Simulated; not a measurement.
MgI₂ (1T monolayer) at its r2SCAN geometry, run in a PAW code at 3 levels of theory. The calculation is non-magnetic, and the structure need not be a phase that has been made.

The PBE+SOC input:
```yaml
crystal:
  lattice:
    - [4.1888055836, 0.0, 0.0]
    - [-2.0944027918, 3.6276120469, 0.0]
    - [0.0, 0.0, 30.4147164568]
  atoms:
    - { symbol: Mg, position: [0.0, 0.0, 0.2959093836] }
    - { symbol: I, position: [0.3333333333, 0.6666666667, 0.3506551177] }
    - { symbol: I, position: [0.6666666667, 0.3333333333, 0.2411636496] }
  periodic: [true, true, false]
kpoints:
  mp_grid: { grid: [12, 12, 1] }
  band_path:
    path:
      - [0.0, 0.0, 0.0]
      - [0.5, 0.0, 0.0]
      - [0.3333333333, 0.3333333333, 0.0]
      - [0.0, 0.5, 0.0]
    npoints: 1
hamiltonian:
  xc: pbe
scf:
  occupations: { method: fixed }
  n_extra_bands: 8
magnetization:
  noncollinear: true
  spin_orbit: true
output:
  forces: true
  stress: true
  eigenvalues: true
  write_density: true
  write_potential: true
  elf: true
  volumetric_format: npy
```

Main results, then, where recorded, the levels near the gap in eV from the Fermi energy (columns number the bands from 0), one row a point of the path (Γ, M, K, M):
```
Crystal: 3 atoms, lattice volume = 462.163 Å³
Symmetry: 12 space group operations + 12 with time reversal
Magnetic group: BNS 164.86 (UNI 1316)
```
```
Basis set: ecut = 420 eV, 8903 PW (Γ)
k-points: 19 of 144
SCF 1 converged in 8 iterations: F = -16958.925789 eV  dr2 = 2.76e-9
Free energy (F): -16958.925789 eV
Fermi energy:    -6.091682 eV
--- Forces (eV/Å), atoms counted from 1 ---
  atom   1  Mg      0.00000      0.00000      0.00000
  atom   2  I       0.00000      0.00000      0.07985
  atom   3  I       0.00000      0.00000    -0.07985
--- 2D stress c σ (N/m, compression-positive) ---
        0.301133       0.000000       0.000000
        0.000000       0.301133       0.000000
        0.000000       0.000000       0.000000
  P = ½ c Tr σ = 0.3011 N/m
```
```tsv
band_34	band_35	band_36	band_37	band_38	band_39	band_40	band_41	band_42	band_43	band_44	band_45	band_46	band_47	band_48	band_49
-1.364	-1.364	-0.972	-0.972	-0.351	-0.351	-0.291	-0.291	0.000	0.000	3.692	3.692	4.567	4.567	5.694	5.694
-3.236	-3.236	-1.803	-1.803	-1.280	-1.280	-1.234	-1.234	-0.542	-0.542	3.324	3.324	5.164	5.164	5.419	5.419
-2.994	-2.994	-2.566	-2.566	-2.165	-2.165	-1.070	-1.070	-0.917	-0.917	4.129	4.129	6.165	6.165	6.211	6.211
-3.236	-3.236	-1.803	-1.803	-1.280	-1.280	-1.234	-1.234	-0.542	-0.542	3.324	3.324	5.164	5.164	5.419	5.419
```

PBE+SOC gives an indirect gap of 3.32 eV, from Γ to M; the least direct gap is 3.69 eV at Γ.

Task: In the first input these blocks are replaced (the band path and keys that only write files left aside):
```yaml
kpoints:
  mp_grid: { grid: [6, 6, 1] }
hamiltonian:
  xc: hse06
scf:
  occupations: { method: fixed }
  n_extra_bands: 4
```
(magnetization left out)
What comes out?

Result:
```
Basis set: ecut = 420 eV, 8903 PW (Γ)
k-points: 7 of 36
SCF 1 stopped early in 2 iterations: F = -16952.811761 eV  dr2 = 9.90e-4
Exchange kernel: α = 0.2500, screened, ω = 0.2079 Å⁻¹, Wigner–Seitz truncation, v(0) = 1046.8564 eV·Å³, q-mesh 6×6×1
SCF 2 stopped early in 8 iterations: F = -16962.714481 eV  dr2 = 1.23e-7
hybrid outer 1: dexx = +5.150e-3 eV, tail = 3.83e-5 eV
SCF 3 converged in 4 iterations: F = -16962.714369 eV  dr2 = 1.32e-9
hybrid outer 2: dexx = +2.752e-7 eV, tail = 2.00e-8 eV, Δε = 2.49e-3 eV, ΔF = 1.04e-2 eV/Å
SCF 4 converged in 2 iterations: F = -16962.714369 eV  dr2 = 3.57e-10
hybrid outer 3: dexx = +2.439e-10 eV, tail = 9.68e-10 eV, Δε = 5.25e-5 eV, ΔF = 6.55e-5 eV/Å
Free energy (F): -16962.714369 eV
Fermi energy:    -7.121904 eV
--- Forces (eV/Å), atoms counted from 1 ---
  atom   1  Mg      0.00000      0.00000      0.00000
  atom   2  I       0.00000      0.00000    -0.05831
  atom   3  I       0.00000      0.00000      0.05831
--- 2D stress c σ (N/m, compression-positive) ---
       -0.200382       0.000000       0.000000
        0.000000      -0.200382       0.000000
        0.000000       0.000000       0.000000
  P = ½ c Tr σ = -0.2004 N/m
```
```tsv
band_17	band_18	band_19	band_20	band_21	band_22	band_23	band_24
-0.621	-0.302	-0.302	0.000	0.000	5.056	5.897	6.837
-3.003	-1.396	-1.240	-0.695	-0.451	4.629	6.501	6.708
-2.541	-2.541	-1.982	-0.752	-0.752	5.496	7.563	7.563
-3.003	-1.396	-1.240	-0.695	-0.451	4.629	6.501	6.708
```
The HSE06 gap is indirect, 4.63 eV (Γ to M), below the direct gap of 5.06 eV at Γ. The mean stress, -0.2 N/m, is small, and the program warns that its thresholds are loose for a hybrid's stress.

HSE06+SOC. Against the first input these blocks differ (the band path and keys that only write files left aside):
```yaml
kpoints:
  mp_grid: { grid: [6, 6, 1] }
hamiltonian:
  xc: hse06
output:
  eigenvalues: true
```

```
Basis set: ecut = 420 eV, 8903 PW (Γ)
k-points: 7 of 36
SCF 1 stopped early in 5 iterations: F = -16958.923931 eV  dr2 = 8.68e-5
Exchange kernel: α = 0.2500, screened, ω = 0.2079 Å⁻¹, Wigner–Seitz truncation, v(0) = 1046.8564 eV·Å³, q-mesh 6×6×1
SCF 2 stopped early in 5 iterations: F = -16958.446537 eV  dr2 = 1.27e-6
hybrid outer 1: dexx = +5.274e-3 eV, tail = 4.35e-5 eV
SCF 3 converged in 4 iterations: F = -16958.446426 eV  dr2 = 5.89e-8
hybrid outer 2: dexx = +1.888e-7 eV, tail = 1.36e-7 eV, Δε = 3.36e-3 eV
Free energy (F): -16958.446426 eV
Fermi energy:    -6.733995 eV
```
```tsv
band_34	band_35	band_36	band_37	band_38	band_39	band_40	band_41	band_42	band_43	band_44	band_45	band_46	band_47	band_48	band_49
-1.462	-1.462	-1.044	-1.044	-0.374	-0.374	-0.316	-0.316	0.000	0.000	4.677	4.677	5.517	5.517	6.447	6.447
-3.506	-3.506	-1.953	-1.953	-1.390	-1.390	-1.330	-1.330	-0.587	-0.587	4.251	4.251	6.118	6.118	6.326	6.326
-3.232	-3.232	-2.776	-2.776	-2.339	-2.339	-1.160	-1.160	-0.992	-0.992	5.110	5.110	7.157	7.157	7.198	7.198
-3.506	-3.506	-1.953	-1.953	-1.390	-1.390	-1.330	-1.330	-0.587	-0.587	4.251	4.251	6.118	6.118	6.326	6.326
```

With HSE06+SOC the valence top lies at Γ and the conduction bottom at M, 4.25 eV higher; the smallest vertical gap, at Γ, is 4.68 eV.

The hybrids run on coarser meshes, which limits their stresses and small splittings of levels.

Totals of different functionals, or with and without spin-orbit coupling, can't be compared.

Only the levels marked +SOC include spin-orbit coupling.

The meshes of the hybrids are coarse, so their gaps aren't converged to the digits shown.

Cost: 6 timed runs behind this (inputs of 3 atoms) needed 10 s to 1.9 min of wall time each (median 16 s), on 2 threads of AMD EPYC 7R13 (Zen 3), plus one NVIDIA H100 GPU for 5 of the runs. For example: PBE band structure, 10 s on 2 threads; PBE relaxation, 16 s on one NVIDIA H100 GPU, with 2 threads; r2SCAN relaxation, 16 s on one NVIDIA H100 GPU, with 2 threads; HSE06 single point, 42 s on one NVIDIA H100 GPU, with 2 threads. The times give a sense of scale, and aren't a controlled comparison. The hosts were shared with other jobs. The program was a development build.
